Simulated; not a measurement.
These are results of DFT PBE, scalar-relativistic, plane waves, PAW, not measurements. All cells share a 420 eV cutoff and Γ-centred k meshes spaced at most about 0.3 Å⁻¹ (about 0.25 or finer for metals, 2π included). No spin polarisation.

Each guess is relaxed in cell and atoms at zero pressure, on a coarse mesh first where it starts far from rest and then on a converged one. The steps can't lower the symmetry of the start, but it can rise. Energies are static (0 K, no zero-point motion).

Two unrelaxed guesses for Si₃As:

A.

```cif
data_structure
_symmetry_space_group_name_H-M 'P4/mmm'
_symmetry_Int_Tables_number 123
_cell_length_a 3.2833
_cell_length_b 3.2833
_cell_length_c 6.3406
_cell_angle_alpha 90.000
_cell_angle_beta 90.000
_cell_angle_gamma 90.000
_cell_volume 68.35
loop_
_atom_site_label
_atom_site_type_symbol
_atom_site_symmetry_multiplicity
_atom_site_Wyckoff_symbol
_atom_site_fract_x
_atom_site_fract_y
_atom_site_fract_z
_atom_site_occupancy
Si1 Si 2 h 0.50000 0.50000 0.23654 1
Si2 Si 1 b 0.00000 0.00000 0.50000 1
As1 As 1 a 0.00000 0.00000 0.00000 1
```

B.

```cif
data_structure
_symmetry_space_group_name_H-M 'P6/mmm'
_symmetry_Int_Tables_number 191
_cell_length_a 4.2023
_cell_length_b 4.2023
_cell_length_c 4.4874
_cell_angle_alpha 90.000
_cell_angle_beta 90.000
_cell_angle_gamma 120.000
_cell_volume 68.63
loop_
_atom_site_label
_atom_site_type_symbol
_atom_site_symmetry_multiplicity
_atom_site_Wyckoff_symbol
_atom_site_fract_x
_atom_site_fract_y
_atom_site_fract_z
_atom_site_occupancy
Si1 Si 1 b 0.00000 0.00000 0.50000 1
Si2 Si 2 c 0.33333 0.66667 0.00000 1
As1 As 1 a 0.00000 0.00000 0.00000 1
```

Problem. Where do they end, and which end is lower?

Solution. A ends lower, by 0.58 eV/atom. A: P4/mmm at 17.1 Å³/atom → P4/mmm at 15.9 Å³/atom; B: P6/mmm at 17.2 Å³/atom → P6/mmm (Li3N type) at 22.6 Å³/atom. Counting Si atoms around As (those within 1.25 times the shortest such distance or 1.15 times the sum of covalent radii; a plus sign parts nearer from farther groups; the shortest distance is added where it is long for a bond), the end of A has As 10 from 2.8 Å and the end of B has As 2+6. End of A. Conventional cell: a = 3.322 Å, c = 5.766 Å. Si on a site of symmetry 4mm has 5 Si at 2.59–2.68 Å, 4 As at 2.83 Å and 5 Si at 3.17–3.32 Å; around Si on a site of symmetry 4/mmm lie 8 Si at 2.68 Å, 2 As at 2.88 Å and 4 Si at 3.32 Å; As has 10 Si at 2.83–2.88 Å and 4 As at 3.32 Å. End of B. Conventional cell: a = 4.617 Å, c = 4.890 Å. Si on a site of symmetry 6/mmm is surrounded by 2 As at 2.45 Å; Si on a site of symmetry -6m2 is surrounded by 3 As at 2.67 Å and 3 Si at 2.67 Å; around As lie 2 Si at 2.45 Å and 6 Si at 2.67 Å.

Cells without such a test can be saddle points. Shaken at random and relaxed again, the end of A falls into a cell with space group Pmmn (No. 59), 224 meV/atom lower, so it is a saddle point or a shallow minimum. Neither end is the lowest form computed: that has space group Im-3m (No. 229) and lies 243 meV/atom below the better end. Even the lowest of the cells shown lies +0.52 eV/atom against the elements. In P4/mmm, P6/mmm an odd number of electrons in the primitive cell allows no gap without spin; a larger cell or a magnetic state could open one. Some types were kept out of the candidates beforehand, so the set may lack a known form.
